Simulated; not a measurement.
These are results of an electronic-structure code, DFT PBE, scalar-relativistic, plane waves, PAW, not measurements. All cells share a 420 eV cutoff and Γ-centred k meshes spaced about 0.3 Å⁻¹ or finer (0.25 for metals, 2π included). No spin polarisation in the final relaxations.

Temperature and zero-point effects are left out. All come from trial cells, and lower structures may exist.

**Question.** Which of these relaxed structures of In5TeMo2 is the lowest in energy?
A.

Space group Cmmm (No. 65). a = 9.902 Å, b = 9.939 Å, c = 8.147 Å, α = 90.00°, β = 90.00°, γ = 90.00°
| atom | site | symmetry | x | y | z |
| --- | --- | --- | --- | --- | --- |
| In | 4f | ..2/m | 0.2500 | 0.7500 | 0.5000 |
| In | 8n | m.. | 0.5000 | 0.1690 | 0.2554 |
| In | 8o | .m. | 0.1791 | 0.0000 | 0.2678 |
| Te | 4e | ..2/m | 0.2500 | 0.2500 | 0.0000 |
| Mo | 4j | m2m | 0.5000 | 0.6303 | 0.5000 |
| Mo | 4g | 2mm | 0.3698 | 0.0000 | 0.0000 |

B.

Space group P4mm (No. 99). a = 3.268 Å, b = 3.268 Å, c = 18.194 Å, α = 90.00°, β = 90.00°, γ = 90.00°
| atom | site | symmetry | x | y | z |
| --- | --- | --- | --- | --- | --- |
| In | 1b | 4mm | 0.5000 | 0.5000 | 0.9014 |
| In | 1a | 4mm | 0.0000 | 0.0000 | 0.1766 |
| In | 1b | 4mm | 0.5000 | 0.5000 | 0.3158 |
| In | 1a | 4mm | 0.0000 | 0.0000 | 0.7678 |
| In | 1b | 4mm | 0.5000 | 0.5000 | 0.6235 |
| Te | 1a | 4mm | 0.0000 | 0.0000 | 0.4748 |
| Mo | 1a | 4mm | 0.0000 | 0.0000 | 0.0030 |
| Mo | 1b | 4mm | 0.5000 | 0.5000 | 0.0741 |

C.

Space group Pnnm (No. 58). a = 6.931 Å, b = 7.136 Å, c = 8.117 Å, α = 90.00°, β = 90.00°, γ = 90.00°
| atom | site | symmetry | x | y | z |
| --- | --- | --- | --- | --- | --- |
| In | 2d | ..2/m | 0.0000 | 0.5000 | 0.5000 |
| In | 8h | 1 | 0.3247 | 0.6715 | 0.7553 |
| Te | 2c | ..2/m | 0.5000 | 0.0000 | 0.5000 |
| Mo | 4g | ..m | 0.8724 | 0.1317 | 0.5000 |

**Answer.** C. It has space group Pnnm (No. 58); the next, A, with space group Cmmm (No. 65), lies 11 meV/atom higher. Counting In or Mo atoms around Te (for each partner element, those within 1.25 times its shortest distance or 1.15 times the sum of covalent radii, where it is the nearest in units of that sum or under 1.3; a plus sign parts groups by distance over the sum of covalent radii), the lowest has Te 2+8 and the next has Te 2+8+2. Even the lowest lies +0.08 eV/atom against the elements.

The k mesh leaves some 4 meV/atom of noise in the energy of each metallic cell. These runs have no spin–orbit coupling, which can matter for Te. Cells relaxed within their symmetry can be saddle points. Some structure types and database cells were kept out of the candidates from the start, so a known form may be missing.

Cost: 6 of the runs behind this (PBE cell relaxation; inputs of 8 to 16 atoms) needed 70 s to 16 min of wall time each (median 7.5 min), on one thread of Arm Neoverse V1. Launch command: `dft run input.yaml --threads 1 --pin off --max-ram 2560MiB --backend cpu --events-out ev --progress --plain --runs-dir out`. The hosts were shared, so the times are rough. The program was a development build.
